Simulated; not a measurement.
**Si, before and after**

The guess for Si was made by a generator: 4-connected net of one element (P-4c2, No. 116). Lengths were set from tabulated atomic sizes, so they are only a guess.

start.cif

```cif
data_structure
_symmetry_space_group_name_H-M 'P 1'
_symmetry_Int_Tables_number 1
_cell_length_a 3.9649
_cell_length_b 3.9649
_cell_length_c 9.5138
_cell_angle_alpha 90.000
_cell_angle_beta 90.000
_cell_angle_gamma 90.000
_cell_volume 149.56
loop_
_atom_site_label
_atom_site_type_symbol
_atom_site_fract_x
_atom_site_fract_y
_atom_site_fract_z
_atom_site_occupancy
Si1 Si 0.50000 0.50000 0.00000 1
Si2 Si 0.50000 0.50000 0.50000 1
Si3 Si 0.14224 0.74533 0.63978 1
Si4 Si 0.85776 0.25467 0.63978 1
Si5 Si 0.74533 0.85776 0.36022 1
Si6 Si 0.25467 0.14224 0.36022 1
Si7 Si 0.14224 0.25467 0.13978 1
Si8 Si 0.85776 0.74533 0.13978 1
Si9 Si 0.74533 0.14224 0.86022 1
Si10 Si 0.25467 0.85776 0.86022 1
```

These are results of DFT PBE, scalar-relativistic, plane waves, PAW, not measurements. Cutoff 420 eV, Gaussian smearing, Γ-centred meshes. Cell and atoms relax first on a coarse mesh and then on a finer one. In between, the cell is made exact in the group found at 0.06 Å. In metals the finer mesh still leaves noise of several meV/atom or more. The steps can't lower the symmetry of their start. No spin polarisation.

end.cif

```cif
data_structure
_symmetry_space_group_name_H-M 'P 1'
_symmetry_Int_Tables_number 1
_cell_length_a 4.1094
_cell_length_b 4.1094
_cell_length_c 10.9927
_cell_angle_alpha 90.000
_cell_angle_beta 90.000
_cell_angle_gamma 90.000
_cell_volume 185.64
loop_
_atom_site_label
_atom_site_type_symbol
_atom_site_fract_x
_atom_site_fract_y
_atom_site_fract_z
_atom_site_occupancy
Si1 Si 0.50000 0.50000 0.00000 1
Si2 Si 0.50000 0.50000 0.50000 1
Si3 Si 0.15501 0.74601 0.64533 1
Si4 Si 0.84499 0.25399 0.64533 1
Si5 Si 0.74601 0.84499 0.35467 1
Si6 Si 0.25399 0.15501 0.35467 1
Si7 Si 0.15501 0.25399 0.14533 1
Si8 Si 0.84499 0.74601 0.14533 1
Si9 Si 0.74601 0.15501 0.85467 1
Si10 Si 0.25399 0.84499 0.85467 1
```

The symmetry stays P-4c2 (No. 116). The volume per atom grows by 24.1 %, from 15.0 to 18.6 Å³. The shortest distance goes from 2.17 Å (Si–Si) to 2.36 Å (Si–Si). The ratio c/a of the conventional cell changes by a factor of 1.11. The energy falls by about 0.38 eV/atom (the start's value is from the coarse mesh).

| Quantity | Value |
| --- | --- |
| Volume per atom | 18.56 Å³ |
| Density | 2.51 g/cm³ |
| Energy over the standard state | +0.26 eV/atom |
| Gap on the 10×10×4 mesh of the 10-atom cell | 0 eV (the bands overlap slightly) |

Energies count from the standard state of Si at the same level. So it is a metastable form at best.

The last run used Gaussian smearing of 0.10 eV. The zero gap may come from the functional, which often closes small gaps. Symmetry constrained the relaxation, so the result can be a saddle point. In all, the 3 runs took 3.1 min on 1 thread of Arm Neoverse V1 (shared host). Another cell of Si relaxed alike, in P6_3/mmc, lies 263 meV/atom lower, so this cell isn't the stable form at this level.
